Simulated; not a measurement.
**YPb3 (AuCu3-type structure)**

The computed numbers are results of PBE, scalar-relativistic (no spin polarisation) in a plane-wave PAW code at 420 eV, Γ-centred 8×8×8 mesh, 0.05 eV Gaussian smearing. The datasets are the program's generated set soft_2.

```
CELL_PARAMETERS angstrom
4.89863 0.00000 0.00000
0.00000 4.89863 0.00000
0.00000 0.00000 4.89863
ATOMIC_POSITIONS crystal
Y 0.00000 0.00000 0.00000
Pb 0.00000 0.50000 0.50000
Pb 0.50000 0.50000 0.00000
Pb 0.50000 0.00000 0.50000
```

The start was a prototype's sites filled with these elements; the Crystallography Open Database holds the compound in this structure.

The cell has space group Pm-3m (read at 0.01 Å). In it the stress is 0.00, 0.00, 0.00, 0.00, 0.00, 0.00 GPa and the largest force component 0.000 eV/Å. Each change below starts from this cell, without further relaxation. Stress is in GPa, positive in compression, in the order xx, yy, zz, yz, xz, xy; energies are counted from the cell above and are free energies with the smearing's entropy, which match forces and stress in a metal.

Problem. What happens when atom 2 (Pb) is moved by 0.12 Å along z?

Solution. The energy changes by 23.0 meV per cell, and the force on it along the shift is -0.382 eV/Å (−F/u = 3.18 eV/Å²). Stress: 0.11, 0.15, 0.08, 0.00, 0.00, 0.00.
```tsv
atom	Fx (eV/Å)	Fy	Fz
Y1	0.000	0.000	0.210
Pb2	0.000	0.000	-0.382
Pb3	0.000	0.000	0.181
Pb4	0.000	0.000	-0.009
```
In a harmonic crystal the energy would rise by −½F·u = ½ × 3.18 × 0.12² eV = 22.9 meV, which matches.

Problem. One atom was moved along a Cartesian axis, and these forces appeared. Which atom, and about how far?
```
atom  Fx (eV/Å)      Fy     Fz
  Y1      0.000   0.088  0.000
 Pb2      0.000  -0.003  0.000
 Pb3      0.000  -0.160  0.000
 Pb4      0.000   0.075  0.000
```

Solution. Atom 3 (Pb) is moved by 0.05 Å along y; the energy changes by 4.0 meV per cell.

Problem. A single strain component, atoms carried along, gave the stress -0.01, 0.02, -0.01, 0.00, -0.23, 0.00. Which component, and about how large?

Solution. An engineering strain of 1 % in xz; the energy changes by 0.9 meV per cell.

Problem. A single strain component, atoms carried along, gave the stress -0.02, 0.18, -0.02, 0.00, -0.46, 0.00. Which component, and about how large?

Solution. An engineering strain of 3 % in xz; the energy changes by 6.0 meV per cell.

Problem. All atoms and the cell are disturbed at random:
```xyz
4
Lattice="4.9065 -0.0314 -0.0082 -0.0314 4.7939 0.0227 -0.0082 0.0227 4.8975" Properties=species:S:1:pos:R:3 pbc="T T T"
Y    -0.0280   -0.0067   -0.0441
Pb   -0.0172    2.4182    2.4696
Pb    2.4293    2.3555    0.0349
Pb    2.4827    0.0182    2.4515
```
Give the energy change, the stress and the forces.

Solution. 23.9 meV per cell; stress 0.98, 1.28, 1.07, -0.12, 0.13, 0.18 GPa.
```
atom  Fx (eV/Å)      Fy      Fz
  Y1      0.141  -0.012   0.183
 Pb2      0.047   0.005  -0.085
 Pb3     -0.029   0.108  -0.048
 Pb4     -0.158  -0.100  -0.050
```

Problem. All atoms and the cell are disturbed at random:
```
CELL_PARAMETERS angstrom
4.94787 0.07402 -0.02605
0.07402 4.89365 -0.00060
-0.02605 -0.00060 4.94623
ATOMIC_POSITIONS crystal
Y 0.98027 0.00808 0.01134
Pb 0.00836 0.49410 0.51361
Pb 0.50542 0.48606 0.99416
Pb 0.50595 0.01176 0.48089
```
Give the energy change, the stress and the forces.

Solution. 92.9 meV per cell; stress -0.43, -0.54, -0.34, -0.10, 0.05, -0.53 GPa.
```
atom  Fx (eV/Å)      Fy      Fz
  Y1      0.415  -0.319  -0.199
 Pb2     -0.035   0.217  -0.128
 Pb3     -0.217   0.384   0.013
 Pb4     -0.162  -0.282   0.313
```

For elements this heavy, spin–orbit coupling would shift levels and gaps; it isn't included here. The relaxed cell is 5 % larger in volume than the cell of this structure in the Crystallography Open Database (27.89 Å³/atom, 1964).

The restoring forces follow the contact geometry. When Pb2 moves along z, Y1 and Pb3, whose contacts with it have a component along the shift, take up 0.210 and 0.181 eV/Å, while Pb4, whose contacts lie perpendicular to it, feels almost nothing. The shift of Pb3 repeats the pattern. Y–Pb and Pb–Pb contacts are equally long here and respond with similar strength, so the lead sublattice is a load-bearing metallic network built largely on Pb 6p states, not a set of anions held only by yttrium.

Shear behaves differently from these nearly harmonic displacements: tripling the strain only doubles the shear stress, from -0.23 to -0.46 GPa. Shear lifts band degeneracies, and repopulation of states near the Fermi level may cause this softening, though incomplete Brillouin-zone sampling could contribute. The oversized cell fits PBE's usual underbinding of heavy p-block metals, and the stiffness is probably underestimated with it. Because each displacement repeats in every cell, the positive restoring forces don't exclude soft modes away from the zone centre.

Time and hardware: 7 timed runs behind this (PBE single point; inputs of 4 atoms) took 10 to 43 s of wall time each (median 28 s), on 2 threads of Arm Neoverse V2. Launch command: `dft run input.yaml --threads 2 --pin off --max-ram 2662MiB --backend cpu --events-out ev --progress --plain --runs-dir out`. The hosts were shared, and the program was a development build.
